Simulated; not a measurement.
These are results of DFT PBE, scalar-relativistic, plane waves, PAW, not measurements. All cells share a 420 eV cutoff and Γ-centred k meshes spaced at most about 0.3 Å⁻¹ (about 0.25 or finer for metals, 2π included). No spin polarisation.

These are static total energies at zero pressure.

Question: Order these relaxed structures of Y₃AlN₄ by energy, lowest first, with the energy over the lowest of them.
A.

```cif
data_structure
_symmetry_space_group_name_H-M 'Pm-3m'
_symmetry_Int_Tables_number 221
_cell_length_a 4.7802
_cell_length_b 4.7802
_cell_length_c 4.7802
_cell_angle_alpha 90.000
_cell_angle_beta 90.000
_cell_angle_gamma 90.000
_cell_volume 109.23
loop_
_atom_site_label
_atom_site_type_symbol
_atom_site_symmetry_multiplicity
_atom_site_Wyckoff_symbol
_atom_site_fract_x
_atom_site_fract_y
_atom_site_fract_z
_atom_site_occupancy
Y1 Y 3 c 0.50000 0.00000 0.50000 1
Al1 Al 1 a 0.00000 0.00000 0.00000 1
N1 N 3 d 0.00000 0.50000 0.00000 1
N2 N 1 b 0.50000 0.50000 0.50000 1
```

B.

```cif
data_structure
_symmetry_space_group_name_H-M 'P4/mmm'
_symmetry_Int_Tables_number 123
_cell_length_a 3.4065
_cell_length_b 3.4065
_cell_length_c 9.3647
_cell_angle_alpha 90.000
_cell_angle_beta 90.000
_cell_angle_gamma 90.000
_cell_volume 108.67
loop_
_atom_site_label
_atom_site_type_symbol
_atom_site_symmetry_multiplicity
_atom_site_Wyckoff_symbol
_atom_site_fract_x
_atom_site_fract_y
_atom_site_fract_z
_atom_site_occupancy
Y1 Y 2 h 0.50000 0.50000 0.23358 1
Y2 Y 1 b 0.00000 0.00000 0.50000 1
Al1 Al 1 a 0.00000 0.00000 0.00000 1
N1 N 2 g 0.00000 0.00000 0.22555 1
N2 N 1 d 0.50000 0.50000 0.50000 1
N3 N 1 c 0.50000 0.50000 0.00000 1
```

C.

```cif
data_structure
_symmetry_space_group_name_H-M 'I4/mmm'
_symmetry_Int_Tables_number 139
_cell_length_a 4.8174
_cell_length_b 4.8174
_cell_length_c 9.3055
_cell_angle_alpha 90.000
_cell_angle_beta 90.000
_cell_angle_gamma 90.000
_cell_volume 215.96
loop_
_atom_site_label
_atom_site_type_symbol
_atom_site_symmetry_multiplicity
_atom_site_Wyckoff_symbol
_atom_site_fract_x
_atom_site_fract_y
_atom_site_fract_z
_atom_site_occupancy
Y1 Y 4 d 0.00000 0.50000 0.25000 1
Y2 Y 2 b 0.50000 0.50000 0.00000 1
Al1 Al 2 a 0.00000 0.00000 0.00000 1
N1 N 4 c 0.00000 0.50000 0.00000 1
N2 N 4 e 0.00000 0.00000 0.22882 1
```

Answer: B (0 meV/atom), C (19 meV/atom), A (60 meV/atom). Forms: B P4/mmm; C I4/mmm; A Pm-3m. Counting N atoms around Al and Y (those within 1.25 times the shortest such distance or 1.15 times the sum of covalent radii; a plus sign parts nearer from farther groups; the shortest distance is added where it is long for a bond; a slash parts the counts of unlike sites): B has Y 1+5/6, Al 2+4; C has Y 6, Al 2+4; A has Y 6, Al 6 from 2.4 Å. All come from invented guesses. Shaken at random and relaxed again, C falls into a cell with Y and Al ordered on rock salt sites, space group Fmm2 (No. 42), 63 meV/atom lower and the lowest form computed, so it is a saddle point or a shallow minimum.

For metals, differences of a few meV/atom aren't resolved. Cells without such a test can be saddle points. Some structure types and database cells were kept out of the candidates from the start, so a known form may be missing.
